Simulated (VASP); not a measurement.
# TeRh: single point with PBEsol

TeRh:

```
Rh Te
1.0
     3.30433    0.00000    0.00000
     0.00000    3.30433    0.00000
     0.00000    0.00000    3.30433
Rh Te
1 1
Direct
  0.00000 0.00000 0.00000
  0.50000 0.50000 0.50000
```

The cell comes from a database or a generator and needn't be the stable form of this composition.

```
Program                : VASP 6.6.1
Task                   : single point
Functional             : PBEsol
Potentials or basis    : VASP PAW PBE potentials, release 64 (Rh_pv, Te)
Cutoff                 : 520 eV
k mesh                 : 10 × 10 × 10
Occupations            : gaussian, width 0.05 eV
Spin                   : no spin polarisation
Dipole correction      : no
Further INCAR settings : ALGO = Normal; EDIFF = 1e-06; NBANDS = 18
```

* Pressure: 0.0 GPa
* Band gap on the k mesh: none (metal or under the smearing width)

Levels at points of the mesh, in eV from the Fermi level:
| k point | band 7 | band 8 | band 9 | band 10 | band 11 | band 12 | band 13 | band 14 |
| --- | --- | --- | --- | --- | --- | --- | --- | --- |
| (0.00, 0.00, 0.00) | -1.47 | -1.47 | -1.47 | -0.80 | -0.80 | -0.80 | 3.71 | 7.30 |
| (0.50, 0.00, 0.00) | -3.50 | -3.16 | -1.42 | -0.47 | 3.56 | 3.56 | 5.52 | 6.06 |
| (0.50, 0.50, 0.00) | -3.51 | -2.24 | -2.24 | -0.75 | -0.55 | 1.67 | 1.76 | 9.13 |
| (0.50, 0.50, 0.50) | -6.60 | -0.50 | -0.50 | 1.70 | 1.70 | 1.70 | 2.12 | 2.12 |

It took 64 s on 1 thread of AMD EPYC 7R43 64-Core Processor (Zen 3), on a shared host, peak memory 0.15 GiB.

Caveat: the PAW data sets were made with another functional, which shifts forces and pressure a little. The run has no spin-orbit coupling, so splittings on Te are missing.
